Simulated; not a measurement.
A plane-wave DFT run (scalar-relativistic PAW potentials unless the input names others): input and command.

```yaml
crystal:
  lattice:
    - [2.9662656433, 0.0, 0.0]
    - [-1.4831328216, 2.5688614015, 0.0]
    - [0.0, 0.0, 42.0649707791]
  atoms:
    - { symbol: Ta, position: [0.0, 0.0, 0.4428731677] }
    - { symbol: O, position: [0.3333333333, 0.6666666667, 0.4708700875] }
    - { symbol: O, position: [0.3333333333, 0.6666666667, 0.4147064925] }
    - { symbol: Ta, position: [0.3333333333, 0.6666666667, 0.5571268323] }
    - { symbol: O, position: [0.0, 0.0, 0.5852935075] }
    - { symbol: O, position: [0.0, 0.0, 0.5291299125] }
  periodic: [true, true, false]
basis:
  ecutwfc: "25.7 Ry"
kpoints:
  mp_grid: { grid: [18, 18, 1] }
hamiltonian:
  xc: pbe
  dispersion: d3bj
scf:
  occupations: { method: tetrahedron }
output:
  forces: true
  eigenvalues: true
  stress: true
```

```bash
dft run input.yaml --threads 1 --pin off --max-ram 2560MiB --backend cpu --events-out ev --progress --plain --runs-dir out
```

Abridged log:
```
Warning: output.forces, output.stress, relax.cell or npt_langevin: where a Kohn–Sham band that disperses or a degenerate level is filled in part under the method tetrahedron, the forces or the stress that this run publishes need not agree with its energy (scf.occupations.method in the input reference, under Limitations); prefer a smearing scheme for the forces or the stress
Warning: basis.ecutwfc = 349.66631326 eV is below the records' recommended 420 eV, and the density's cutoff is lower with it unless basis.ecutrho_ratio is high enough to keep the records' density cutoff: compare with a run at a higher cutoff
Pseudopotentials: kind: paw
Pseudopotential: Ta, paw, valence charge 13, recommended cutoff 420 eV (normal)
Pseudopotential: O, paw, valence charge 6, recommended cutoff 420 eV (normal)
Functional definition: PBE
Crystal: 6 atoms, lattice volume = 320.532 Å³
Basis set: ecut = 349.66631326 eV, 4839 PW (Γ), exchange–correlation on 40×40×540 points (8 copies of the dense FFT grid, shifted against one another)
Bands: 31, of which v1, the nominal top of the filled ones, is band 25 counted from 1 (24 counted from 0)
Symmetry: 12 space group operations
Space group: P-3m1 (ITA 164), of the structure as read, at distance tolerance 6.8e-5 Å
k-points: 37 of 324
Initial density: superposition of atomic densities (neutral atoms: chi_scale 0, normalization atom), corrected by the library's trained network
Initial wavefunctions: pseudopotential atomic-orbital guess
Functional: x = pbe(κ = 0.804, μ = 0.21951497), c = pbe(β = 0.06672455)
SCF iter   1: F=—  HF=-22138.854467 eV  |F-HF|=—  |Δ(HF+E_count)|=         —  Δρ=4.71e-3  dr2=3.37e-2  ethr=1.77e-3  ⟨swp⟩=12.5  Hψ=7898  notcnv=0
SCF iter   2: F=—  HF=-22138.860070 eV  |F-HF|=—  |Δ(HF+E_count)|=   5.60e-3  Δρ=2.13e-3  dr2=7.58e-3  ethr=6.73e-5  ⟨swp⟩=4.0  Hψ=3198  notcnv=0  defer=48
SCF iter   3: F=—  HF=-22138.862051 eV  |F-HF|=—  |Δ(HF+E_count)|=   1.98e-3  Δρ=1.21e-3  dr2=2.52e-3  ethr=1.52e-5  ⟨swp⟩=3.9  Hψ=2607  notcnv=0  defer=48
SCF iter   4: F=—  HF=-22138.865202 eV  |F-HF|=—  |Δ(HF+E_count)|=   3.15e-3  Δρ=1.48e-3  dr2=1.77e-2  ethr=5.04e-6  ⟨swp⟩=5.7  Hψ=3399  notcnv=0  defer=48  recentre
SCF iter   5: F=—  HF=-22138.863380 eV  |F-HF|=—  |Δ(HF+E_count)|=   1.82e-3  Δρ=2.71e-4  dr2=1.68e-4  ethr=5.04e-6  ⟨swp⟩=5.3  Hψ=3035  notcnv=0  defer=48
SCF iter   6: F=—  HF=-22138.863647 eV  |F-HF|=—  |Δ(HF+E_count)|=   2.66e-4  Δρ=6.40e-5  dr2=8.63e-6  ethr=3.36e-7  ⟨swp⟩=5.1  Hψ=2836  notcnv=0  defer=48
SCF iter   7: F=—  HF=-22138.863847 eV  |F-HF|=—  |Δ(HF+E_count)|=   2.00e-4  Δρ=1.13e-5  dr2=3.74e-7  ethr=1.73e-8  ⟨swp⟩=6.5  Hψ=3405  notcnv=0  defer=48
SCF iter   8: F=-22138.863848 eV  HF=-22138.863848 eV  |F-HF|=1.43e-8  |Δ(HF+E_count)|=   1.01e-6  Δρ=3.89e-6  dr2=2.53e-8  ethr=2.00e-10  ⟨swp⟩=14.3  Hψ=6999  notcnv=0
SCF iter   9: F=-22138.863848 eV  HF=-22138.863848 eV  |F-HF|=4.20e-9  |Δ(HF+E_count)|=   9.42e-8  Δρ=8.77e-7  dr2=2.07e-9  ethr=5.06e-11  ⟨swp⟩=4.1  Hψ=6044  notcnv=0
SCF iter  10: F=-22138.863848 eV  HF=-22138.863848 eV  |F-HF|=1.93e-10  |Δ(HF+E_count)|=   1.27e-8  Δρ=1.89e-7  dr2=7.78e-11  ethr=4.13e-12  ⟨swp⟩=2.5  Hψ=4996  notcnv=0
SCF 1 converged in 10 iterations: F = -22138.863848 eV  dr2 = 7.78e-11
SCF converged after 10 iterations
Stability not checked: this state was not tested for a lower state beside it, because cold or Methfessel-Paxton smearing, or corrected tetrahedra, fill the levels in a way that the test cannot read (fill_not_monotonic; see scf.lower_state_search)
an eigenvalue changed by more than its tolerance at an iteration that met the thresholds in force, so the SCF went on 2 times: the last check found none over its tolerance
Free energy (F): -22138.863848 eV
Harris-Foulkes:  -22138.863848 eV  (|F-HF|=1.93e-10)
Internal energy: -22138.863848 eV  (E = F + TS)
E sigma→0 (E₀):  -22138.863848 eV
Fermi energy:    -6.835174 eV
  E_disp       = -1.108095  (pairwise vdW)
--- Forces (eV/Å), atoms counted from 1 ---
  atom   1  Ta     0.00000000     0.00000000     0.00429436
  atom   2  O      0.00000000     0.00000000    -0.05424851
  atom   3  O      0.00000000     0.00000000     0.05436598
  atom   4  Ta     0.00000000     0.00000000    -0.00429436
  atom   5  O      0.00000000     0.00000000    -0.05436598
  atom   6  O      0.00000000     0.00000000     0.05424851
--- 2D stress c σ (N/m, compression-positive) ---
        0.067990       0.000000       0.000000
        0.000000       0.067990       0.000000
        0.000000       0.000000       0.000000
  P = ½ c Tr σ = 0.0680 N/m
```

Apart from outputs, empty bands and the relaxation, which only the reference makes, the input differs from a reference run on usual settings in basis.ecutwfc: 420 → "25.7 Ry"; scf.occupations.width: 0.1 → not typed; scf.occupations.method: "gaussian" → "tetrahedron". The reference, at the same geometry, ended its own course with largest force 0.001 eV/Å, no gap on the mesh. This run converged in 10 SCF iterations with an energy at zero smearing 59.12 meV/atom above the reference's, largest force 0.054 eV/Å, no gap on the mesh. Its cutoff is looser than usual, and the result moved.

The run took 7.8 s on 1 thread of AMD EPYC 9R45 96-Core Processor (Zen 5) (shared host), peak memory 0.61 GiB.